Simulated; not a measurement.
LaN in the zincblende structure, relaxed with r2SCAN: 4 runs, each a calculation of independent-particle optics. It is cubic, F-43m (No. 216); a = 5.605 Å in the conventional setting, 22.01 Å³ an atom. La has 4 N at 2.43 Å; N has 4 La at 2.43 Å. (Calculated; spin-unpolarised; the phase may be known or hypothetical.)

```yaml
crystal:
  lattice:
    - [0.00000, 2.80238, 2.80238]
    - [2.80238, 0.00000, 2.80238]
    - [2.80238, 2.80238, 0.00000]
  atoms:
    - { symbol: La, position: [0.00000, 0.00000, 0.00000] }
    - { symbol: N, position: [0.25000, 0.25000, 0.25000] }
```

On meshes this coarse, single peaks can be features of the mesh. No local fields, no excitons; the zone sum runs over the cells of the mesh, and ε∞ includes the bands left out of the spectrum. Up to four peaks are listed, those above 15 % of the tallest and inside the complete range; the four can differ from row to row. Rows marked drawn have settings drawn at random (some not listed).

```
functional  k mesh  broadening (eV)  scissors (eV)  range (eV)  settings  direct gap on the mesh before scissors (eV)  ε∞ xx  ε∞ yy  ε∞ zz  complete up to (eV)  tallest peaks of mean ε₂ (eV)
       PBE   6×6×6              0.1           0.00        0–12    chosen                                         2.26   8.55   8.55   8.55                 12.0            2.60 3.20 3.90 4.50
    r2SCAN   6×6×6              0.1           0.00        0–12    chosen                                         2.51   7.64   7.64   7.64                 12.0            2.85 4.25 4.80 5.55
    PBEsol   8×8×8             0.25           1.50      0.5–10     drawn                                         2.18   6.85   6.85   6.85                 10.0                 4.00 5.40 8.40
```

Problem. Estimate from these rows what the further settings give.
```json
{"functional": "PBE", "k mesh": "6×6×6", "broadening (eV)": "0.1", "scissors (eV)": "0.95 (to HSE06)", "range (eV)": "0–12", "settings": "chosen"}
```

Solution.

| functional | k mesh | broadening (eV) | scissors (eV) | range (eV) | settings | direct gap on the mesh before scissors (eV) | ε∞ xx | ε∞ yy | ε∞ zz | complete up to (eV) | tallest peaks of mean ε₂ (eV) |
| --- | --- | --- | --- | --- | --- | --- | --- | --- | --- | --- | --- |
| PBE | 6×6×6 | 0.1 | 0.95 (to HSE06) | 0–12 | chosen | 2.26 | 7.22 | 7.22 | 7.22 | 12.0 | 3.55 4.15 4.85 5.45 |

The fundamental gap is indirect (1.17 eV with PBE on 6×6×6); the table holds the direct one.

The runs are scalar-relativistic, without spin-orbit coupling.

Run times: 4 timed runs behind this (inputs of 2 atoms) needed 5.7 to 6.5 s of wall time each, on 4 threads of Arm Neoverse V2. Launch command: `dft run input.yaml --threads 4 --pin off --max-ram 3686MiB --backend cpu --events-out ev --progress --plain --runs-dir out`. The hosts were shared with other jobs. The program was a development build.
